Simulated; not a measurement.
**Zn2SeS: how the settings move a single-point run**

Question: which choices in the input matter for Zn2SeS? The cell is built on a prototype (ordering on wurtzite) and needn't be the phase found in nature.

Method: reference: DFT, HSE06, plane waves, PAW.

### 1 The structure to begin with

The structure is trigonal, space group P3m1 (No. 156). Conventional cell: a = 3.903 Å, b = 3.903 Å, c = 6.411 Å, α = 90.00°, β = 90.00°, γ = 120.00°. S (site symmetry 3m) is surrounded by 4 Zn at 2.33 to 2.37 Å. Around Se (site symmetry 3m) lie 4 Zn at 2.42 to 2.46 Å. Zn (site symmetry 3m) is surrounded by 1 S at 2.33 Å and 3 Se at 2.42 Å. Zn (site symmetry 3m) is surrounded by 3 S at 2.37 Å and 1 Se at 2.46 Å.

As a file:

```
CELL_PARAMETERS angstrom
3.90302 0.00000 0.00000
-1.95151 3.38011 0.00000
0.00000 0.00000 6.41090
ATOMIC_POSITIONS crystal
S 0.66667 0.33333 0.00093
Se 0.33333 0.66667 0.49783
Zn 0.66667 0.33333 0.63684
Zn 0.33333 0.66667 0.11440
```

### 2 The reference run

Input file input.yaml:

```yaml
crystal:
  lattice:
    - [3.9030168652, 0.0, 0.0]
    - [-1.9515084326, 3.3801117567, 0.0]
    - [0.0, 0.0, 6.410901678]
  atoms:
    - { symbol: S, position: [0.6666666667, 0.3333333333, 0.0009316474] }
    - { symbol: Se, position: [0.3333333333, 0.6666666667, 0.4978310186] }
    - { symbol: Zn, position: [0.6666666667, 0.3333333333, 0.6368359439] }
    - { symbol: Zn, position: [0.3333333333, 0.6666666667, 0.11440139] }
kpoints:
  mp_grid: { grid: [6, 6, 2] }
hamiltonian:
  xc: hse06
scf:
  occupations: { method: fixed }
  n_extra_bands: 5
output:
  forces: true
  stress: true
  eigenvalues: true
  write_density: true
  write_potential: true
  elf: true
  volumetric_format: npy
```

Started as:

```bash
$ dft run input.yaml --threads 4 --pin off --max-ram 3686MiB --backend cpu --events-out ev --progress --plain --runs-dir out
```

### 3 Variant: exchange pbe, correlation pbe, coeff 0.05, omega 0.5

Changes to input.yaml since step 2:

```diff
@@ -13,3 +13,3 @@
 hamiltonian:
-  xc: hse06
+  xc: { exchange: pbe, correlation: pbe, exx: { coeff: 0.05, omega: 0.5 } }
 scf:
@@ -21,5 +21 @@
   eigenvalues: true
-  write_density: true
-  write_potential: true
-  elf: true
-  volumetric_format: npy
```

### 4 Variant: exchange pbe, correlation pbe, coeff 0.15

Changes to input.yaml since step 2:

```diff
@@ -13,3 +13,3 @@
 hamiltonian:
-  xc: hse06
+  xc: { exchange: pbe, correlation: pbe, exx: { coeff: 0.15 } }
 scf:
@@ -21,5 +21 @@
   eigenvalues: true
-  write_density: true
-  write_potential: true
-  elf: true
-  volumetric_format: npy
```

### 5 Changed: ecutwfc 350

Changes to input.yaml since step 2:

```diff
@@ -21,5 +21,3 @@
   eigenvalues: true
-  write_density: true
-  write_potential: true
-  elf: true
-  volumetric_format: npy
+basis:
+  ecutwfc: 350
```

What does the calculation give? Wanted: for each run, ending; energy change; pressure; gap; force.

As calculated:

| run | ending | energy change | pressure (GPa) | gap (eV) | force (eV/Å) | cycles | time |
| --- | --- | --- | --- | --- | --- | --- | --- |
| reference | converged | 0 | 1.3 | 2.66 | 0.02 | 15 | 42 s |
| 1: exchange pbe, correlation pbe, coeff 0.05, omega 0.5 | converged | not comparable | 2.1 | 1.66 | 0.03 | 13 | 38 s |
| 2: exchange pbe, correlation pbe, coeff 0.15 | converged | not comparable | 1.5 | 2.58 | 0.02 | 15 | 39 s |
| 3: ecutwfc 350 | converged | +5.0 meV/atom | 1.4 | 2.66 | 0.02 | 15 | 30 s |

Times don't compare one to one where runs were asked for different outputs or read a saved state (see the inputs); cycles may leave out searches for a lower state.

Residual by cycle in the longest SCF loop of each run; runs are numbered as in the table. The quantity is the density residual dr2, in eV.

| cycle | reference | run 1 | run 2 | run 3 |
| --- | --- | --- | --- | --- |
| 1 | 0.191 | 0.00927 | 0.0717 | 0.191 |
| 2 | 0.012 | 0.00115 | 0.00544 | 0.0123 |
| 3 | 0.00828 | 1.9e-4 | 0.00281 | 0.00741 |
| 4 | 0.00138 | 2.2e-5 | 7.7e-4 | 0.00119 |
| 5 | 4.1e-4 | 4.6e-6 | 4.3e-5 | 3.7e-4 |
| 6 | 1.4e-5 | 2.2e-6 | 7.7e-5 | 7.1e-6 |
| 7 | 2.0e-6 | 2.9e-6 | 2.5e-7 | - |
| 8 | - | 2.5e-7 | - | - |
| 9 | - | 1.4e-8 | - | - |

What this shows: «ecutwfc 350» moves the energy by +5.0 meV/atom. Run 3 ran under the cutoff that the potentials recommend, as the log warns, so basis error is mixed into its values.

Time and hardware: 4 timed runs behind this (inputs of 4 atoms) took 30 to 42 s of wall time each, on 4 threads of Arm Neoverse N1. For example: HSE06 single point, 42 s. The hosts were shared, and the program was a development build.
